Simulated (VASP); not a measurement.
Crystal: InGaAs2.

```xyz
16
Lattice="-2.9643 -5.9287 2.9643 2.9643 2.9643 5.9287 -5.9287 5.9287 0.0000" Properties=species:S:1:pos:R:3 pbc="T T T"
In    0.0000    0.0000    0.0000
In   -2.9643    2.9643    0.0000
In   -2.9643    0.0000    2.9643
In   -5.9287    2.9643    2.9643
Ga    0.0000    2.9643    2.9643
Ga    0.0000    0.0000    5.9287
Ga   -2.9643    5.9287    2.9643
Ga   -2.9643    2.9643    5.9287
As   -1.4822    1.4822    1.4822
As   -1.4822   -1.4822    4.4465
As    1.4822    1.4822    4.4465
As   -4.4465    4.4465    1.4822
As   -4.4465    1.4822    4.4465
As   -1.4822    4.4465    4.4465
As   -1.4822    1.4822    7.4108
As   -4.4465    4.4465    7.4108
```

The cell comes from a database or a generator and needn't be the stable form of this composition.

* Program: VASP 6.6.1
* Task: relaxation of cell and atoms
* Functional: PBEsol
* Potentials or basis: VASP PAW PBE potentials, release 64 (In_d, Ga_d, As)
* Cutoff: 600 eV
* k mesh: 2 × 2 × 2
* Occupations: gaussian, width 0.02 eV
* Spin: no spin polarisation

At the start: pressure -0.4 GPa; volume 26.05 Å³/atom.

Problem. How do energy, volume and symmetry change on relaxing?

Solution. Over 23 steps the energy falls by 44.8 meV/atom and the volume is 25.50 Å³/atom (-2.1 %); space group P1 (No. 1, to 0.05 Å).

Step by step:
```csv
step,energy change (eV),largest force (eV/Å),pressure (GPa),volume (Å³)
1,0.0000,1.3036,-0.41,416.77
2,-0.4444,0.7283,-0.31,412.72
3,-0.6358,0.4721,0.11,407.55
4,-0.6369,0.4389,0.09,407.91
5,-0.6908,0.2643,-0.05,408.36
6,-0.6927,0.2652,-0.08,408.46
7,-0.7080,0.0981,0.01,407.66
8,-0.7081,0.0912,0.00,407.72
9,-0.7105,0.0577,0.01,407.69
10,-0.7113,0.0737,0.01,407.67
11,-0.7131,0.0659,0.02,407.74
12,-0.7150,0.0725,0.00,407.88
13,-0.7131,0.1111,-0.03,408.13
14,-0.7153,0.0743,0.00,407.94
15,-0.7169,0.0180,-0.01,407.99
16,-0.7169,0.0162,-0.01,408.00
17,-0.7171,0.0112,0.00,407.90
18,-0.7172,0.0151,0.02,407.82
19,-0.7171,0.0302,0.04,407.67
20,-0.7172,0.0172,0.03,407.78
21,-0.7173,0.0126,0.00,407.92
22,-0.7174,0.0112,-0.01,408.05
23,-0.7175,0.0060,0.00,407.99
```

Final structure:
```cif
data_structure
_symmetry_space_group_name_H-M 'P 1'
_symmetry_Int_Tables_number 1
_cell_length_a 7.2091
_cell_length_b 7.2052
_cell_length_c 8.3352
_cell_angle_alpha 89.669
_cell_angle_beta 106.798
_cell_angle_gamma 99.806
_cell_volume 407.99
loop_
_atom_site_label
_atom_site_type_symbol
_atom_site_fract_x
_atom_site_fract_y
_atom_site_fract_z
_atom_site_occupancy
In1 In 0.99391 0.99300 0.99906 1
In2 In 0.99391 0.99300 0.49906 1
In3 In 0.50346 0.25402 0.37678 1
In4 In 0.50346 0.25402 0.87678 1
Ga1 Ga 0.00465 0.50540 0.25203 1
Ga2 Ga 0.49563 0.74380 0.12457 1
Ga3 Ga 0.00465 0.50540 0.75203 1
Ga4 Ga 0.49563 0.74380 0.62457 1
As1 As 0.11759 0.20183 0.27848 1
As2 As 0.64358 0.45696 0.16029 1
As3 As 0.13389 0.67497 0.03273 1
As4 As 0.11759 0.20183 0.77848 1
As5 As 0.64358 0.45696 0.66029 1
As6 As 0.13389 0.67497 0.53273 1
As7 As 0.60729 0.92002 0.40106 1
As8 As 0.60729 0.92002 0.90106 1
```

Caveat: the k mesh is coarse (spacing up to 0.46 Å⁻¹), so the values aren't converged; the PAW data sets were made with another functional, which shifts forces and pressure a little.

The PBEsol cell relaxation behind this (16 atoms in its input) took 31 min (wall time) on 8 MPI ranks of Intel Xeon Platinum 8259CL (Skylake/Cascade Lake). The command was `mpirun -np 8 vasp_std > vasp.out`. The host was shared, so the time is rough.
